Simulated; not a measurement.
An ordered 8-atom cell of In3GaN4 on the zincblende lattice (Amm2): a relaxation of cell and atoms (r2SCAN). It starts from the PBE minimum.

```yaml
crystal:
  lattice:
    - [3.4773405617, 0.0, 0.0]
    - [0.0, 3.4841998084, 4.9383532038]
    - [0.0, -3.4841998084, 4.9383532038]
  atoms:
    - { symbol: Ga, position: [0.0, -0.0014820209, -0.0014820209] }
    - { symbol: In, position: [0.5, 0.0003889114, 0.4998917492] }
    - { symbol: In, position: [0.5, 0.4998917492, 0.0003889114] }
    - { symbol: In, position: [0.0, 0.4995029899, 0.4995029899] }
    - { symbol: "N", position: [0.5, 0.1111203895, 0.1111203895] }
    - { symbol: "N", position: [0.0, 0.1176111084, 0.647864224] }
    - { symbol: "N", position: [0.0, 0.647864224, 0.1176111084] }
    - { symbol: "N", position: [0.5, 0.6251026485, 0.6251026485] }
kpoints:
  mp_grid: { grid: [6, 4, 4] }
hamiltonian:
  xc: r2scan
scf:
  occupations: { method: fermi_dirac, width: 0.02 }
relax:
  f_tol: 0.005
  cell: {}
output:
  write_density: true
  write_potential: true
  elf: true
  volumetric_format: npy
```

The trajectory has 6 recorded frames, each with positions in Å and forces in eV/Å. The last, and any step after a large change of cell, is solved on a basis re-selected at its cell; pressure is positive in compression.

Step 1: energy 0.0 meV/atom from step 1, largest force component 0.071 eV/Å, pressure -4.36 GPa
```xyz
8
Lattice="3.4773 0.0000 0.0000 0.0000 3.4842 4.9384 0.0000 -3.4842 4.9384" Properties=species:S:1:pos:R:3:forces:R:3 pbc="T T T"
Ga    0.0000    0.0000   -0.0146    0.0000    0.0000   -0.0705
In    1.7387   -1.7404    2.4706    0.0000   -0.0664    0.0002
In    1.7387    1.7404    2.4706    0.0000    0.0664    0.0002
In    0.0000    0.0000    4.9334    0.0000    0.0000    0.0510
N     1.7387    0.0000    1.0975    0.0000    0.0000   -0.0087
N     0.0000   -1.8475    3.7802    0.0000   -0.0257    0.0152
N     0.0000    1.8475    3.7802    0.0000    0.0257    0.0152
N     1.7387    0.0000    6.1740    0.0000    0.0000   -0.0025
```

Step 2: energy -6.3 meV/atom from step 1, largest force component 0.168 eV/Å, pressure +0.21 GPa
```xyz
8
Lattice="3.4415 0.0000 0.0000 0.0000 3.4476 4.8826 0.0000 -3.4476 4.8826" Properties=species:S:1:pos:R:3:forces:R:3 pbc="T T T"
Ga    0.0000    0.0000   -0.0137    0.0000    0.0000   -0.0345
In    1.7207   -1.7220    2.4427    0.0000   -0.0151   -0.0010
In    1.7207    1.7220    2.4427    0.0000    0.0151   -0.0010
In    0.0000    0.0000    4.8770    0.0000    0.0000    0.0142
N     1.7207    0.0000    1.0919    0.0000    0.0000   -0.1682
N     0.0000   -1.8241    3.7343    0.0000   -0.1414    0.0948
N     0.0000    1.8241    3.7343    0.0000    0.1414    0.0948
N     1.7207    0.0000    6.1038    0.0000    0.0000    0.0009
```

Q: How does the relaxation go on, and where does it end?

A:
Step 3: energy -6.6 meV/atom from step 1, largest force component 0.025 eV/Å, pressure -0.04 GPa
```xyz
8
Lattice="3.4421 0.0000 0.0000 0.0000 3.4494 4.8855 0.0000 -3.4494 4.8855" Properties=species:S:1:pos:R:3:forces:R:3 pbc="T T T"
Ga    0.0000    0.0000   -0.0134    0.0000    0.0000   -0.0250
In    1.7210   -1.7226    2.4442    0.0000   -0.0119    0.0012
In    1.7210    1.7226    2.4442    0.0000    0.0119    0.0012
In    0.0000    0.0000    4.8794    0.0000    0.0000    0.0067
N     1.7210    0.0000    1.0839    0.0000    0.0000   -0.0191
N     0.0000   -1.8311    3.7407    0.0000   -0.0237    0.0182
N     0.0000    1.8311    3.7407    0.0000    0.0237    0.0182
N     1.7210    0.0000    6.1077    0.0000    0.0000   -0.0014
```

Step 4: energy -6.6 meV/atom from step 1, largest force component 0.006 eV/Å, pressure 0.00 GPa
```xyz
8
Lattice="3.4415 0.0000 0.0000 0.0000 3.4493 4.8853 0.0000 -3.4493 4.8853" Properties=species:S:1:pos:R:3:forces:R:3 pbc="T T T"
Ga    0.0000    0.0000   -0.0142    0.0000    0.0000    0.0000
In    1.7207   -1.7233    2.4442    0.0000    0.0058   -0.0024
In    1.7207    1.7233    2.4442    0.0000   -0.0058   -0.0024
In    0.0000    0.0000    4.8791    0.0000    0.0000   -0.0018
N     1.7207    0.0000    1.0827    0.0000    0.0000    0.0042
N     0.0000   -1.8323    3.7415    0.0000   -0.0015    0.0012
N     0.0000    1.8323    3.7415    0.0000    0.0015    0.0012
N     1.7207    0.0000    6.1071    0.0000    0.0000    0.0000
```

Step 5: energy -6.6 meV/atom from step 1, largest force component 0.003 eV/Å, pressure 0.00 GPa
```xyz
8
Lattice="3.4417 0.0000 0.0000 0.0000 3.4491 4.8851 0.0000 -3.4491 4.8851" Properties=species:S:1:pos:R:3:forces:R:3 pbc="T T T"
Ga    0.0000    0.0000   -0.0141    0.0000    0.0000   -0.0024
In    1.7208   -1.7229    2.4441    0.0000   -0.0002   -0.0009
In    1.7208    1.7229    2.4441    0.0000    0.0002   -0.0009
In    0.0000    0.0000    4.8790    0.0000    0.0000    0.0008
N     1.7208    0.0000    1.0827    0.0000    0.0000    0.0025
N     0.0000   -1.8322    3.7414    0.0000   -0.0001    0.0006
N     0.0000    1.8322    3.7414    0.0000    0.0001    0.0006
N     1.7208    0.0000    6.1070    0.0000    0.0000   -0.0001
```

Step 6: energy -6.5 meV/atom from step 1, largest force component 0.003 eV/Å, pressure 0.00 GPa
```xyz
8
Lattice="3.4417 0.0000 0.0000 0.0000 3.4491 4.8851 0.0000 -3.4491 4.8851" Properties=species:S:1:pos:R:3:forces:R:3 pbc="T T T"
Ga    0.0000    0.0000   -0.0141    0.0000    0.0000   -0.0024
In    1.7208   -1.7229    2.4441    0.0000   -0.0002   -0.0009
In    1.7208    1.7229    2.4441    0.0000    0.0002   -0.0009
In    0.0000    0.0000    4.8790    0.0000    0.0000    0.0008
N     1.7208    0.0000    1.0827    0.0000    0.0000    0.0026
N     0.0000   -1.8322    3.7414    0.0000   -0.0001    0.0005
N     0.0000    1.8322    3.7414    0.0000    0.0001    0.0005
N     1.7208    0.0000    6.1070    0.0000    0.0000   -0.0001
```

The walk took 5 steps and changed the volume by -3.1 %. The last SCF, on a fresh basis, lies 6.5 meV an atom below the first. At the end: space group Amm2 (No. 38), orthorhombic; a = 3.442 Å, b = 6.898 Å, c = 9.770 Å in the conventional setting, 14.50 Å³ an atom. Ga is surrounded by 4 N at 1.97–2.04 Å; In is surrounded by 4 N at 2.12–2.20 Å; In is surrounded by 4 N at 2.11–2.16 Å; N is surrounded by 2 Ga at 2.04 Å and 2 In at 2.20 Å; N is surrounded by 1 Ga at 1.97 Å and 3 In at 2.16 Å; N is surrounded by 4 In at 2.11–2.12 Å.

Command: `dft run input.yaml --threads 4 --pin off --max-ram 6451MiB --backend cpu --events-out ev --progress --plain --runs-dir out`. Wall time 44 s on 4 threads of Intel(R) Xeon(R) Platinum 8259CL CPU @ 2.50GHz (Skylake/Cascade Lake) (shared host), load about 0.3 per core; peak host memory 0.8 GiB.

Spin-unpolarised throughout. Whether this structure exists isn't addressed.
